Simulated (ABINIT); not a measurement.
CeO:

```
CELL_PARAMETERS angstrom
2.88810 0.00000 0.00000
0.00000 2.88810 0.00000
0.00000 0.00000 2.88810
ATOMIC_POSITIONS crystal
Ce 0.00000 0.00000 0.00000
O 0.50000 0.50000 0.50000
```

The cell comes from a database or a generator and needn't be the stable form of this composition.

Base run:

- Program: ABINIT 10.8.3 (patched build)
- Functional: PBEsol
- Potentials or basis: JTH PAW PBE v2.0
- Cutoff: 680 eV
- k mesh: 7 × 7 × 7
- Occupations: gaussian, width 0.05 eV
- Spin: collinear spin, ferromagnetic start
- Starting moments: [1.0, 0.0] μB
- Hubbard terms: Ce f U = 5 eV

Its results: band gap on the k mesh none (metal or under the smearing width); pressure 44.1 GPa; net moment 0.93 μB per cell; site moments Ce +0.85; O -0.01 μB.

Problem. The run is repeated on the same cell with these changes: functional from PBEsol to r2SCAN; cutoff from 680 eV to 653 eV; fine-grid cutoff from 1278.94 eV to 1251.72 eV. What comes out?

Solution. Band gap on the k mesh none (metal or under the smearing width); pressure 53.5 GPa; net moment 0.99 μB per cell; site moments Ce +0.89; O -0.02 μB.

Caveats: the magnetic or orbital state may not be the lowest; the pressure on the cell as given is tens of GPa; the PAW data sets were made with another functional, which shifts forces and pressure a little; spin-orbit coupling is left out, which moves the levels of the heavy elements.

Wall times with 2 atoms in the input: PBEsol+U single point, 99 s; r2SCAN+U single point, 4.4 min. They ran on one thread of Arm Neoverse V1. Launch command: `abinit run.abi > log 2>&1`. The times give a sense of scale, and aren't a controlled comparison. The hosts were shared with other jobs, which can slow a run.
